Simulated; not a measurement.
## Mg3TeSe2: competing structures

Computed with an electronic-structure code, DFT PBE, scalar-relativistic, plane waves, PAW. Settings: cutoff 420 eV, Γ-centred meshes spaced at most about 0.3 Å⁻¹, and about 0.25 Å⁻¹ or finer for metals (2π included), Gaussian smearing. No spin polarisation.

The zero of energy is the elements' standard structures at the same level; no fitted shifts are applied.

These are static total energies at zero pressure. Only the structures computed here compete, so a lower one can exist. No dispersion correction is applied, so the spacing and binding between layers, chains or molecules are poorly described (P-4m2), and this can change margins and order among such cells. These runs have no spin–orbit coupling, which can matter for Te. Kohn–Sham gaps at this level usually fall short of measured ones. The missing spin–orbit coupling can work the other way here. The zero gap of P6/mmm at 24.8 Å³/atom may come from the functional, which often closes small gaps. The reference forms of Se and Te are held partly by dispersion forces, which this level lacks.

Invented guesses were relaxed alike, and ends that match in structure were merged. ΔE counts from the first row. Coordination counts Se or Te atoms around Mg (for each partner element, those within 1.25 times its shortest distance or 1.15 times the sum of covalent radii, where it is the nearest in units of that sum or under 1.3; a slash parts the counts of unlike sites). The ends were matched against large subsets of the Crystallography Open Database and the Materials Project, so a missing match doesn't prove that a structure is unreported.

| # | reached from | type and space group | atoms | Å³/atom | coordination | ΔE (meV/atom) | gap on mesh (eV) | in databases |
| --- | --- | --- | --- | --- | --- | --- | --- | --- |
| 1 | InSn2Te3 type (P-3m1) | P-3m1 (No. 164) | 6 | 22.8 | Mg 6 | 0 | 0.50 | no match |
| 2 | Zr2CuSb3 type (P-4m2) | P-4m2 (No. 115) | 6 | 29.6 | Mg 4/5 | 179 | 0.30 | no match |
| 3 | Ce2Al3Fe type (R-3m) | R-3m (No. 166) | 6 | 31.4 | Mg 4 | 314 | 1.21 | no match |
| 4 | GdAl3Pd2 type (P6/mmm) | P6/mmm (No. 191) | 6 | 24.8 | Mg 4 | 411 | 0.00 | no match |
| 5 | random cell | P6/mmm (No. 191) | 6 | 42.4 | Mg 2 | 1320 | 0.00 | no match |

The lowest: Space group P-3m1 (No. 164), trigonal, a = 4.008 Å, c = 9.823 Å. Around Mg on a site of symmetry 3m lie 3 Se at 2.79 Å and 3 Te at 2.92 Å; Mg on a site of symmetry -3m has 6 Se at 2.79 Å; Te has 6 Mg at 2.92 Å; Se is surrounded by 6 Mg at 2.79 Å. Its energy over the elements is −1.074 eV/atom. Whether it is stable depends on the other phases of the system, which aren't compared here. An observed structure of this formula, if there is one, may be missing.

```cif
data_structure
_symmetry_space_group_name_H-M 'P-3m1'
_symmetry_Int_Tables_number 164
_cell_length_a 4.0077
_cell_length_b 4.0077
_cell_length_c 9.8230
_cell_angle_alpha 90.000
_cell_angle_beta 90.000
_cell_angle_gamma 120.000
_cell_volume 136.64
loop_
_atom_site_label
_atom_site_type_symbol
_atom_site_symmetry_multiplicity
_atom_site_Wyckoff_symbol
_atom_site_fract_x
_atom_site_fract_y
_atom_site_fract_z
_atom_site_occupancy
Mg1 Mg 2 d 0.33333 0.66667 0.18174 1
Mg2 Mg 1 b 0.00000 0.00000 0.50000 1
Te1 Te 1 a 0.00000 0.00000 0.00000 1
Se1 Se 2 d 0.33333 0.66667 0.65934 1
```

The second: Space group P-4m2 (No. 115), tetragonal, a = 3.891 Å, c = 11.739 Å. Mg on a site of symmetry -4m2 has 4 Te at 2.75 Å; Mg on a site of symmetry 2mm is surrounded by 5 Se at 2.65–2.78 Å; Te is surrounded by 4 Mg at 2.75 Å; around Se lie 5 Mg at 2.65–2.78 Å. Counting Se or Te atoms around Mg, the first has Mg 6 and the second has Mg 4/5. Cells relaxed within their symmetry can be saddle points.

```cif
data_structure
_symmetry_space_group_name_H-M 'P-4m2'
_symmetry_Int_Tables_number 115
_cell_length_a 3.8906
_cell_length_b 3.8906
_cell_length_c 11.7387
_cell_angle_alpha 90.000
_cell_angle_beta 90.000
_cell_angle_gamma 90.000
_cell_volume 177.69
loop_
_atom_site_label
_atom_site_type_symbol
_atom_site_symmetry_multiplicity
_atom_site_Wyckoff_symbol
_atom_site_fract_x
_atom_site_fract_y
_atom_site_fract_z
_atom_site_occupancy
Mg1 Mg 1 b 0.50000 0.50000 0.00000 1
Mg2 Mg 2 g 0.00000 0.50000 0.40464 1
Te1 Te 1 a 0.00000 0.00000 0.00000 1
Se1 Se 2 g 0.00000 0.50000 0.63030 1
```

Some candidate types were left out of the draw beforehand, so a known form may be missing.
